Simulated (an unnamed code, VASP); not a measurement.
**Two plane-wave programs on Mn**

The input INCAR:

```
SYSTEM = Mn
PREC = Accurate
ENCUT = 520
EDIFF = 1E-6
ISMEAR = -1
SIGMA = 0.1
LREAL = .False.
LASPH = .True.
NELM = 60
ALGO = Normal
ISIF = 2
LWAVE = .False.
LCHARG = .False.
GGA = CA
NBANDS = 20
```

KPOINTS

```
regular mesh
0
Gamma
  17 17 9
  0 0 0
```

File POSCAR:

```
Mn
1.0
    2.4325784454      0.0000000000      0.0000000000
   -1.2162892227      2.1066747304      0.0000000000
    0.0000000000      0.0000000000      3.9226422439
Mn
2
Direct
    0.3333333333      0.6666666667      0.2500000000
    0.6666666667      0.3333333333      0.7500000000
```

Input for the unnamed code:

```yaml
crystal:
  lattice:
    - [2.4325784454, 0.0, 0.0]
    - [-1.2162892227, 2.1066747304, 0.0]
    - [0.0, 0.0, 3.9226422439]
  atoms:
    - { symbol: Mn, position: [0.3333333333, 0.6666666667, 0.25] }
    - { symbol: Mn, position: [0.6666666667, 0.3333333333, 0.75] }
hamiltonian:
  xc: lda
  pseudopotentials:
    kind: paw
    paw:
      Mn: "pseudopotentials/Mn.paw"
basis:
  ecutwfc: 420
  fft_grid_basis: typed
kpoints:
  mp_grid: { grid: [17, 17, 9], shift: [0, 0, 0] }
magnetization:
  spin_polarized: false
scf:
  occupations: { method: fermi_dirac, width: 0.1 }
  lower_state_search: "off"
output:
  stress: true
```

Alike in both runs: task single point; functional LDA; k mesh 17 × 17 × 9; occupations fermi-dirac, width 0.1 eV; no spin polarisation.

|  | VASP | unnamed code |
| --- | --- | --- |
| version | VASP 6.6.1 | unnamed code |
| potentials or method | VASP PAW LDA potentials, release 64 (Mn_pv) | plane waves (420 eV) with PAW, scalar-relativistic |
| plane-wave cutoff (eV) | 520 | 420 |
| valence electrons in the cell | 26 | 30 |

VASP gave:

```
pressure (GPa)                                  : 0.5
largest component of the traceless stress (GPa) : 0.12
```

Question: Which values does the unnamed code return?

Answer: Pressure (GPa): 0.0; largest component of the traceless stress (GPa): 0.03.

The two sets of potentials don't hold the same shells in valence. The unnamed code warned: «pseudo_functional_mismatch».

Caveats: the run has no spin polarisation. Spin polarisation is off, so any magnetic state and its effect on volume and gap are missing.
